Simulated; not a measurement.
## ¹⁷O NMR of the central transition in K3LuSi2O7

Cell: a COD entry whose atoms were relaxed with PBE, the cell held.

Space group P6_3/mmc (No. 194); a = 5.7116, c = 13.8883 Å, γ = 120.00°.

| site | Wyckoff | site symmetry | x | y | z |
| --- | --- | --- | --- | --- | --- |
| K1 | 2b | -6m2 | 0.0000 | 0.0000 | 0.2500 |
| K3 | 4f | 3m. | 0.3333 | 0.6667 | 0.0926 |
| Lu | 2a | -3m. | 0.0000 | 0.0000 | 0.0000 |
| Si | 4f | 3m. | 0.6667 | 0.3333 | 0.1313 |
| O13 | 12k | .m. | 0.3539 | 0.1769 | 0.0955 |
| O25 | 2d | -6m2 | 0.6667 | 0.3333 | 0.2500 |

One atom of each set is listed.

All values are calculated (DFT, PBE, plane waves and PAW, scalar-relativistic, 420 eV cutoff, Γ-centred 4×4×2 k-points, fixed occupations), not measured.

¹⁷O has I = 5/2 and Q = -25.58 mb (Pyykkö 2018); at 21.1 T its Larmor frequency is ν₀ = 121.8 MHz. Only the quadrupole interaction is simulated: positions count from each site's isotropic chemical shift, and J coupling is left out, as are shift anisotropy and dipolar coupling, which fast spinning averages.

Q: What does the ¹⁷O spectrum (fast magic-angle spinning) show for each site?

A: 

| site | first shell | C_Q (MHz) | η | P_Q (MHz) | δ_QIS (ppm) | breadth (kHz) |
| --- | --- | --- | --- | --- | --- | --- |
| O13 | 1 Si at 1.63 Å, 1 Lu at 2.20 Å, angle 161°; also 4 K at 2.77–3.04 Å | -2.88 | 0.05 | 2.88 | -3.35 | 0.889 |
| O25 | 2 Si at 1.65 Å, angle 180°; also 3 K at 3.30 Å | -5.49 | 0.00 | 5.49 | -12.2 | 3.18 |

δ_QIS = −(ν_Q²/30ν₀²)[I(I+1) − 3/4](1 + η²/3) × 10⁶ ppm with ν_Q = 3|C_Q|/[2I(2I−1)]; it falls as 1/B₀² in ppm, and the breadth as 1/B₀ in kHz.

An axis of threefold or higher order runs through O25, so V_zz lies along it and η is zero. At O13 V_zz points along the shorter of its two bonds, to Si (within 4°).

Without spin–orbit coupling the gradients at and beside Lu can be off by some per cent, at some sites by more.

The run behind this (26 atoms in its input) took 8.4 min (wall time) on one thread of Arm Neoverse V1. Launch command: `dft run input.yaml --threads 1 --pin off --max-ram 3072MiB --backend cpu --events-out ev --progress --plain --runs-dir out`. The host was shared, so the time is rough. The program was a development build.
